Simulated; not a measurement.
Structures of Cs3Br: which is lowest?

Plane-wave DFT with scalar-relativistic PAW potentials, cutoff 420 eV, Γ-centred meshes chosen by cell and gap, Gaussian smearing with energies taken to zero width. Every cell was relaxed (cell and atoms) in a run of its own, within the symmetry of its start. Functional: PBE.

Relaxed structures (starts from databases or built by putting these elements on another compound's sites):
A. P6_3/mmc, 8 atoms in the computed cell, a = 7.949 Å, c = 12.608 Å; sites (symmetry × multiplicity) Cs -6m2 × 2 + 3m. × 4, Br -6m2 × 2; start: built
B. R-3c, 8 atoms in the computed cell, a = 9.374 Å, c = 26.200 Å; sites (symmetry × multiplicity) Cs .2 × 18, Br -3. × 6; start: built

Q: Rank them by energy. Could pressure change the order?

A:
| structure | group | E − E(lowest) (meV/atom) | V (Å³/atom) | gap on mesh (eV) |
| --- | --- | --- | --- | --- |
| B | R-3c | 0.0 | 83.07 | 0.00 |
| A | P6_3/mmc | 142 | 86.24 | 0.00 |

B is lowest, 142 meV/atom under A. The lowest is also the densest of these, so pressure wouldn't bring one of the others in at first order. Other structures may lie lower than all of these, and vibrations aren't counted.

Spin-orbit coupling is left out, which matters for the bands of heavy elements. Spin polarisation was left out, and a magnetic state may lie lower.

Timing: of two timed runs behind this (PBE cell relaxation; inputs of 8 atoms), the shorter needed 1.9 min of wall time and the longer 6.2 min, on one thread of Arm Neoverse V2. Launch command: `dft run input.yaml --threads 1 --pin off --max-ram 2560MiB --backend cpu --events-out ev --progress --plain --runs-dir out`. The hosts were shared with other jobs. The program was a development build.
